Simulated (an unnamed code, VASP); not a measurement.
## GaP (GaP(110)) in two plane-wave programs

Wanted: the spread between two codes on one cell, functional and k mesh. The structure shown is the end of the VASP relaxation below.

Main program and level: unnamed code; plane waves, with VASP 6.6.1 beside it; single point at PBE and band structure at PBE.

## (1) The starting structure

The cell holds 18 atoms: 9 Ga and 9 P. Its edges and angles: a = 3.835 Å, b = 5.423 Å, c = 31.837 Å, α = 90.0°, β = 90.0°, γ = 90.0°. It derives from GaP. As first built, before any earlier steps moved the atoms (in the runner's words): 9 layers, strained by -2 % in the plane. Vacuum lies along c.

## (2) VASP: relaxation, PBE

This run makes the geometry at which the two programs are then compared.

Lines of VASP's logs that name or quote its potential files are left out.

INCAR

```
SYSTEM = GaP
PREC = Normal
ENCUT = 320
EDIFF = 1E-05
NELM = 120
ISMEAR = 0
SIGMA = 0.03
LREAL = Auto
ALGO = Fast
GGA = PE
NBANDS = 54
LORBIT = 11
LWAVE = .FALSE.
LCHARG = .FALSE.
KPAR = 2
NCORE = 2
IBRION = 2
NSW = 60
ISIF = 2
EDIFFG = -0.03
POTIM = 0.4
MAXMIX = 40
IDIPOL = 3
LDIPOL = .TRUE.
DIPOL = 0.5 0.5 0.5
```

POSCAR

```
GaP
1.0
    3.8348022126      0.0000000000      0.0000000000
    0.0000000000      5.4232292981      0.0000000000
    0.0000000000      0.0000000000     31.8371266968
Ga P
9 9
Direct
    0.0000000000      0.0000000000      0.2512789600
    0.5000000000      0.5000000000      0.3134592200
    0.0000000000      0.0000000000      0.3756394800
    0.5000000000      0.5000000000      0.4378197400
    0.0000000000      0.0000000000      0.5000000000
    0.5000000000      0.5000000000      0.5621802600
    0.0000000000      0.0000000000      0.6243605200
    0.5000000000      0.5000000000      0.6865407800
    0.0000000000      0.0000000000      0.7487210400
    0.0000000000      0.7500000000      0.3134592200
    0.5000000000      0.2500000000      0.2512789600
    0.0000000000      0.7500000000      0.4378197400
    0.5000000000      0.2500000000      0.3756394800
    0.0000000000      0.7500000000      0.5621802600
    0.5000000000      0.2500000000      0.5000000000
    0.0000000000      0.7500000000      0.6865407800
    0.5000000000      0.2500000000      0.6243605200
    0.5000000000      0.2500000000      0.7487210400
```

KPOINTS

```
Automatic mesh
0
Gamma
6 5 1
0 0 0
```

The projector-augmented-wave data sets are Ga and P (PBE family, release 64).

Command:

```console
> mpirun -np 4 vasp_std
```

Numbers of over 12 decimals in the logs are rounded to 6 here.

Output:

```text
[banner, memory and clock lines left out]
running    4 mpi-ranks, on    1 nodes
 distrk:  each k-point on    2 cores,    2 groups
 distr:  one band on    2 cores,    1 groups

 POSCAR found type information on POSCAR GaP
 POSCAR found :  2 types and      18 ions
 LDA part: xc-table for (Slater+PW92), standard interpolation
 POSCAR, INCAR and KPOINTS ok, starting setup
 FFT: planning ... GRIDC
 FFT: planning ... GRID_SOFT
 FFT: planning ... GRID
 WAVECAR not read
 entering main loop
       N       E                     dE             d eps       ncg     rms          rms(c)
DAV:   1     0.296055830252E+03    0.29606E+03   -0.19302E+04  1296   0.701E+02
DAV:   2    -0.465245943901E+02   -0.34258E+03   -0.32836E+03  1714   0.157E+02
DAV:   3    -0.805651822205E+02   -0.34041E+02   -0.33627E+02  1560   0.508E+01
DAV:   4    -0.819066070289E+02   -0.13414E+01   -0.13370E+01  1848   0.114E+01
DAV:   5    -0.819427120381E+02   -0.36105E-01   -0.36079E-01  1756   0.176E+00    0.150E+01
RMM:   6    -0.789141248133E+02    0.30286E+01   -0.40219E+00  1296   0.445E+00    0.889E+00
RMM:   7    -0.785867145451E+02    0.32741E+00   -0.47061E+00  1296   0.477E+00    0.269E+00
RMM:   8    -0.784863191133E+02    0.10040E+00   -0.88635E-01  1297   0.247E+00    0.697E-01
RMM:   9    -0.784563994194E+02    0.29920E-01   -0.80593E-02  1323   0.880E-01    0.280E-01
RMM:  10    -0.784591487594E+02   -0.27493E-02   -0.25744E-02  1546   0.408E-01    0.227E-01
RMM:  11    -0.784586501903E+02    0.49857E-03   -0.41357E-03  1305   0.182E-01    0.778E-02
RMM:  12    -0.784592063350E+02   -0.55614E-03   -0.16347E-03  1367   0.112E-01    0.502E-02
RMM:  13    -0.784595016577E+02   -0.29532E-03   -0.42064E-04  1414   0.535E-02    0.275E-02
RMM:  14    -0.784597312511E+02   -0.22959E-03   -0.17179E-04  1214   0.315E-02    0.131E-02
RMM:  15    -0.784598429066E+02   -0.11166E-03   -0.62094E-05  1025   0.168E-02    0.949E-03
RMM:  16    -0.784599424257E+02   -0.99519E-04   -0.25755E-05   943   0.121E-02    0.119E-02
RMM:  17    -0.784599953952E+02   -0.52969E-04   -0.19250E-05   915   0.948E-03    0.566E-03
RMM:  18    -0.784600118216E+02   -0.16426E-04   -0.12301E-05   903   0.622E-03    0.349E-03
RMM:  19    -0.784600485963E+02   -0.36775E-04   -0.40092E-06   778   0.447E-03    0.542E-03
RMM:  20    -0.784600674048E+02   -0.18809E-04   -0.23799E-06   676   0.351E-03    0.226E-03
RMM:  21    -0.784600887697E+02   -0.21365E-04   -0.12756E-06   592   0.292E-03    0.127E-03
RMM:  22    -0.784600947926E+02   -0.60230E-05   -0.27166E-07   460   0.210E-03
   1 F= -.78460095E+02 E0= -.78460095E+02  d E =-.784601E+02
[... from here on, the cycles between the ionic steps are left out ...]
   2 F= -.78853620E+02 E0= -.78853620E+02  d E =-.393525E+00
  11 F= -.79811976E+02 E0= -.79811976E+02  d E =-.250207E-01
  12 F= -.79823177E+02 E0= -.79823177E+02  d E =-.112010E-01
  13 F= -.79823503E+02 E0= -.79823503E+02  d E =-.115265E-01
  14 F= -.79828601E+02 E0= -.79828601E+02  d E =-.509848E-02
  15 F= -.79828728E+02 E0= -.79828728E+02  d E =-.522555E-02
  16 F= -.79830892E+02 E0= -.79830892E+02  d E =-.216356E-02
  17 F= -.79831764E+02 E0= -.79831764E+02  d E =-.303527E-02
  18 F= -.79833143E+02 E0= -.79833143E+02  d E =-.137985E-02
  19 F= -.79834103E+02 E0= -.79834103E+02  d E =-.233900E-02
  20 F= -.79835085E+02 E0= -.79835085E+02  d E =-.332089E-02
 curvature:  -6.11 expect dE=-0.584E-02 dE for cont linesearch -0.143E-04
 trial: gam= 0.20362 g(F)=  0.956E-03 g(S)=  0.000E+00 ort = 0.122E-03 (trialstep = 0.121E+01)
 search vector abs. value=  0.127E-02
 bond charge predicted
       N       E                     dE             d eps       ncg     rms          rms(c)
DAV:   1    -0.798357085547E+02   -0.62477E-03   -0.28347E-02  1404   0.486E-01    0.786E-02
RMM:   2    -0.798357486371E+02   -0.40082E-04   -0.17906E-03  1296   0.147E-01    0.595E-02
RMM:   3    -0.798358699133E+02   -0.12128E-03   -0.26832E-04  1331   0.626E-02    0.365E-02
RMM:   4    -0.798358806426E+02   -0.10729E-04   -0.67250E-05  1265   0.304E-02    0.410E-02
RMM:   5    -0.798359028909E+02   -0.22248E-04   -0.20843E-05   917   0.156E-02    0.502E-02
RMM:   6    -0.798359077742E+02   -0.48833E-05   -0.10510E-05   886   0.998E-03
  21 F= -.79835908E+02 E0= -.79835908E+02  d E =-.823265E-03
 trial-energy change:   -0.000823  1 .order   -0.000761   -0.001189   -0.000333
 step:   1.5155(harm=  1.6822)  dis= 0.00311  next Energy=   -79.835950 (dE=-0.866E-03)
 reached required accuracy - stopping structural energy minimisation
```

OUTCAR, selected parts (step 2):

```text
ion  position               nearest neighbor table
   1  0.000  0.000  0.251-  11 2.35  11 2.35  10 2.40
   2  0.500  0.500  0.313-  10 2.35  10 2.35  13 2.40  11 2.40
   3  0.000  0.000  0.376-  13 2.35  13 2.35  10 2.40  12 2.40
   4  0.500  0.500  0.438-  12 2.35  12 2.35  15 2.40  13 2.40
   5  0.000  0.000  0.500-  15 2.35  15 2.35  12 2.40  14 2.40
   6  0.500  0.500  0.562-  14 2.35  14 2.35  15 2.40  17 2.40
   7  0.000  0.000  0.624-  17 2.35  17 2.35  16 2.40  14 2.40
   8  0.500  0.500  0.687-  16 2.35  16 2.35  18 2.40  17 2.40
   9  0.000  0.000  0.749-  18 2.35  18 2.35  16 2.40
  10  0.000  0.750  0.313-   2 2.35   2 2.35   3 2.40   1 2.40
  11  0.500  0.250  0.251-   1 2.35   1 2.35   2 2.40
  12  0.000  0.750  0.438-   4 2.35   4 2.35   5 2.40   3 2.40
  13  0.500  0.250  0.376-   3 2.35   3 2.35   2 2.40   4 2.40
  14  0.000  0.750  0.562-   6 2.35   6 2.35   5 2.40   7 2.40
  15  0.500  0.250  0.500-   5 2.35   5 2.35   6 2.40   4 2.40
  16  0.000  0.750  0.687-   8 2.35   8 2.35   9 2.40   7 2.40
  17  0.500  0.250  0.624-   7 2.35   7 2.35   8 2.40   6 2.40
  18  0.500  0.250  0.749-   9 2.35   9 2.35   8 2.40

  LATTYP: Found a simple orthorhombic cell.
 ALAT       =     3.8348022126
 B/A-ratio  =     1.4142135624
 C/A-ratio  =     8.3021561300

 Subroutine GETGRP returns: Found  4 space group operations
 (whereof  4 operations were pure point group operations)

The static configuration has the point symmetry C_2v.

 Found     12 irreducible k-points:

   k-points           NKPTS =     12   k-points in BZ     NKDIM =     12   number of bands    NBANDS=     54

   dimension x,y,z NGX =    18 NGY =   24 NGZ =  140
   dimension x,y,z NGXF=    36 NGYF=   48 NGZF=  280

   ENCUT  =  320.0 eV  23.52 Ry    4.85 a.u.   5.59  7.91 46.44*2*pi/ulx,y,z

   NELECT =      72.0000    total number of electrons

 k-points in reciprocal lattice and weights: Automatic mesh
   0.00000000  0.00000000  0.00000000       0.033
   0.16666667  0.00000000  0.00000000       0.067
   0.33333333  0.00000000  0.00000000       0.067
   0.50000000  0.00000000  0.00000000       0.033
   0.00000000  0.20000000  0.00000000       0.067
   0.16666667  0.20000000  0.00000000       0.133
   0.33333333  0.20000000  0.00000000       0.133
   0.50000000  0.20000000  0.00000000       0.067
   0.00000000  0.40000000  0.00000000       0.067
   0.16666667  0.40000000  0.00000000       0.133
   0.33333333  0.40000000  0.00000000       0.133
   0.50000000  0.40000000  0.00000000       0.067

 dipolmoment           0.000000      0.000000      0.000000 electrons x Angstroem

 average (electrostatic) potential at core
       1 -17.8062       2 -17.5594       3 -17.5526       4 -17.5553       5 -17.5426
       6 -17.5553       7 -17.5526       8 -17.5594       9 -17.8062      10 -88.5697
      11 -88.1632      12 -88.5108      13 -88.4910      14 -88.5108      15 -88.5011
      16 -88.5697      17 -88.4910      18 -88.1632

 E-fermi :  -0.2747

 k-point     1 :       0.0000    0.0000    0.0000
  band No.  band energies     occupation
    ...
     32      -0.8841      2.00000
     33      -0.7740      2.00000
     34      -0.7048      2.00000
     35      -0.5467      2.00000
     36      -0.4395      2.00000
     37       1.0923      0.00000
     38       1.3117      0.00000
     39       1.5049      0.00000
     40       1.5232      0.00000
     41       1.6395      0.00000
    ...

 k-point     2 :       0.1667    0.0000    0.0000
  band No.  band energies     occupation
    ...
     32      -1.7026      2.00000
     33      -1.4546      2.00000
     34      -1.3813      2.00000
     35      -1.0849      2.00000
     36      -0.9701      2.00000
     37       1.3098      0.00000
     38       1.7425      0.00000
     39       1.8705      0.00000
     40       2.3617      0.00000
     41       2.4294      0.00000
    ...

 k-point     3 :       0.3333    0.0000    0.0000
  band No.  band energies     occupation
    ...
     32      -2.2897      2.00000
     33      -2.1133      2.00000
     34      -1.8376      2.00000
     35      -1.5279      2.00000
     36      -1.2767      2.00000
     37       0.9819      0.00000
     38       1.1269      0.00000
     39       1.5711      0.00000
     40       1.7767      0.00000
     41       2.0366      0.00000
    ...

  Total        6.7140519      4.4408609     -0.4900791      0.0000000      0.0000000      0.0000000
  in kB       16.2465248     10.7459039     -1.1858832      0.0000000      0.0000000      0.0000000
  external PRESSURE =       8.6021818 kB  Pullay stress =       0.0000000 kB

  energy-cutoff  :      320.00
  volume of cell :      662.12
      direct lattice vectors                 reciprocal lattice vectors
     3.834802213  0.000000000  0.000000000     0.260769642  0.000000000  0.000000000
     0.000000000  5.423229298  0.000000000     0.000000000  0.184391982  0.000000000
     0.000000000  0.000000000 31.837126697     0.000000000  0.000000000  0.031409870

 POSITION                                       TOTAL-FORCE (eV/Angst)
 -----------------------------------------------------------------------------------
      0.00000      0.30447      8.40444        -0.000000      0.000393     -0.000717
      1.91740      2.60962      9.87038        -0.000000      0.000664      0.026526
      0.00000      5.35792     11.98207         0.000000     -0.001487     -0.004023
      1.91740      2.64303     13.91780        -0.000000     -0.003822      0.003391
      0.00000      5.36789     15.91856        -0.000000     -0.010713      0.000000
      1.91740      2.64303     17.91933        -0.000000     -0.003822     -0.003391
      3.83480      5.35792     19.85506         0.000000     -0.001487      0.004023
      1.91740      2.60962     21.96675        -0.000000      0.000664     -0.026526
      0.00000      0.30447     23.43269        -0.000000      0.000393      0.000717
      0.00000      4.00273     10.00233        -0.000000     -0.000512     -0.019451
      1.91740      1.46666      7.74822         0.000000      0.003824      0.018007
      0.00000      4.02614     13.94682        -0.000000     -0.004507      0.007688
      1.91740      1.32469     11.92065        -0.000000      0.013415      0.008328
      0.00000      4.02614     17.89030         0.000000     -0.004507     -0.007688
      1.91740      1.32647     15.91856        -0.000000     -0.005222      0.000000
      0.00000      4.00273     21.83480        -0.000000     -0.000512      0.019451
      1.91740      1.32469     19.91648        -0.000000      0.013415     -0.008328
      1.91740      1.46666     24.08890        -0.000000      0.003824     -0.018007
 -----------------------------------------------------------------------------------
    total drift:                               -0.000000      0.022770      0.000010

  FREE ENERGIE OF THE ION-ELECTRON SYSTEM (eV)
  ---------------------------------------------------
  free  energy   TOTEN  =       -79.8359077742 eV

  energy  without entropy=      -79.8359077742  energy(sigma->0) =      -79.83590777

 reached required accuracy - stopping structural energy minimisation

 vacuum level on the upper side and lower side of the slab         4.670         4.670

 total charge
# of ion       s       p       d       tot
------------------------------------------
    1        1.136   1.081   0.130   2.347
    2        1.066   1.220   0.160   2.446
    3        1.071   1.251   0.162   2.485
    4        1.070   1.246   0.162   2.477
    5        1.070   1.257   0.164   2.491
    6        1.070   1.246   0.162   2.477
    7        1.071   1.251   0.162   2.485
    8        1.066   1.220   0.160   2.446
    9        1.136   1.081   0.130   2.347
   10        1.028   1.514   0.000   2.542
   11        1.074   1.421   0.000   2.495
   12        1.024   1.521   0.000   2.546
   13        1.026   1.510   0.000   2.537
   14        1.024   1.521   0.000   2.546
   15        1.025   1.517   0.000   2.541
   16        1.028   1.514   0.000   2.542
   17        1.026   1.510   0.000   2.537
   18        1.074   1.421   0.000   2.495
--------------------------------------------------
tot         19.087  24.301   1.392  44.780

[... 3 further parts left out ...]
```

CONTCAR:

```
GaP
   1.00000000000000
     3.8348022126000001    0.0000000000000000    0.0000000000000000
     0.0000000000000000    5.4232292980999999    0.0000000000000000
     0.0000000000000000    0.0000000000000000   31.8371266967999986
  Ga              P
     9     9
Direct
     0.0000000000000000    0.0561416215553255    0.2639823694924772
     0.5000000000000000    0.4811920866440019    0.3100273971231730
     0.0000000000000000    0.9879578889924933    0.3763552188191165
     0.5000000000000000    0.4873533203338545    0.4371562476363599
     0.0000000000000000    0.9897957965027535    0.5000000000000000
     0.5000000000000000    0.4873533203338545    0.5628437523636400
     1.0000000000000000    0.9879578889924933    0.6236447811808834
     0.5000000000000000    0.4811920866440019    0.6899726028768272
     0.0000000000000000    0.0561416215553255    0.7360176305075229
     0.0000000000000000    0.7380718287788403    0.3141718653844851
     0.5000000000000000    0.2704396953534253    0.2433707345620443
     0.0000000000000000    0.7423880831527896    0.4380678574715676
     0.5000000000000000    0.2442625456017106    0.3744259169842210
     0.0000000000000000    0.7423880831527896    0.5619321425284324
     0.5000000000000000    0.2445900626723651    0.5000000000000000
     0.0000000000000000    0.7380718287788403    0.6858281346155145
     0.5000000000000000    0.2442625456017106    0.6255740830157792
     0.5000000000000000    0.2704396953534253    0.7566292654379554
```

The gap is read on the k-mesh alone, so it is an upper bound where the band edges lie off the mesh. The data set Ga keeps the semicore shell frozen, which is cheaper and a little less accurate. The run keeps the 4 symmetry operations of its start, so it cannot find a distortion of lower symmetry.

[end of part 1 of 3]

[Lines on the potential files, build, host, timing and source positions are cut from VASP's logs without a mark.]

[Logs are printed without paths, hosts, clocks, repeated set-up lines and the standing remarks that a program may print on its own settings, such as how far it seeks lower states.]

[Hosts, paths, dates, database ids (printed as entryN), source tags and the programs' standing remarks are cut or masked in the printed files.]
